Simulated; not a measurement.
MgSe:

```
Mg Se
1.0
     3.05410    0.00000    0.00000
     0.00000    3.11211    0.00000
     0.00000    0.00000    4.87711
Mg Se
1 1
Direct
  0.00000 0.00000 0.00000
  0.00000 0.50000 0.50000
```

The cell was built by a generator and needn't be a form met in nature.

```yaml
Program: an electronic-structure code
Task: relaxation of cell and atoms
Functional: LDA
Potentials_or_basis: built-in PAW
Cutoff: "420 eV (not typed: the program's choice for these potentials)"
k_mesh: 9 × 9 × 6
Occupations: fermi-dirac, width 0.05 eV
Spin: no spin polarisation
```

At the start: volume 23.18 Å³/atom.

Where does the relaxation end?

It ends after 24 steps and the volume is 30.59 Å³/atom (+32.0 %); space group P4/mmm (No. 123, to 0.05 Å).

Step by step:
```tsv
step	energy change (eV)	largest force (eV/Å)	volume (Å³)
1	0.0000	0.0000	46.36
2	-0.1357	0.0000	44.26
3	-0.3384	0.0000	43.71
4	-0.6049	0.0000	43.40
5	-0.8493	0.0000	43.05
6	-1.0388	0.0000	43.75
7	-1.1460	0.0000	45.38
8	-1.2309	0.0000	47.37
9	-1.2926	0.0000	49.03
10	-1.3237	0.0000	50.88
11	-1.3266	0.0000	51.84
12	-1.3267	0.0000	51.62
13	-1.3725	0.0000	51.62
14	-1.3961	0.0000	53.35
15	-1.4125	0.0000	55.62
16	-1.4215	0.0000	57.62
17	-1.4240	0.0000	58.91
18	-1.4244	0.0000	59.80
19	-1.4244	0.0000	59.87
20	-1.4265	0.0000	59.87
21	-1.4268	0.0000	60.36
22	-1.4269	0.0000	61.05
23	-1.4269	0.0000	61.17
24	-1.4270	0.0000	61.17
```

Final structure:
```
CELL_PARAMETERS angstrom
4.65711 0.00000 0.00000
0.00000 3.62305 0.00000
0.00000 0.00000 3.62560
ATOMIC_POSITIONS crystal
Mg 0.00000 0.00000 0.00000
Se 0.00000 0.50000 0.50000
```

Caveat: the volume moved by over 15 %; the plane-wave basis is chosen anew once the cell has moved, so the energies of steps on either side of that aren't comparable; the PAW data sets come from PBE, with cores solved anew for the run's functional, which leaves a small shift of forces and pressure.

Time and hardware: the LDA cell relaxation behind this (2 atoms in its input) took 1.8 min of wall time on 2 threads of Arm Neoverse N1, with a peak memory of 0.4 GiB. The command was `dft run input.yaml --threads 2 --pin off --max-ram 5632MiB --backend cpu --events-out ev --progress --plain --runs-dir out`. The host was shared with other jobs. The program was a development build.
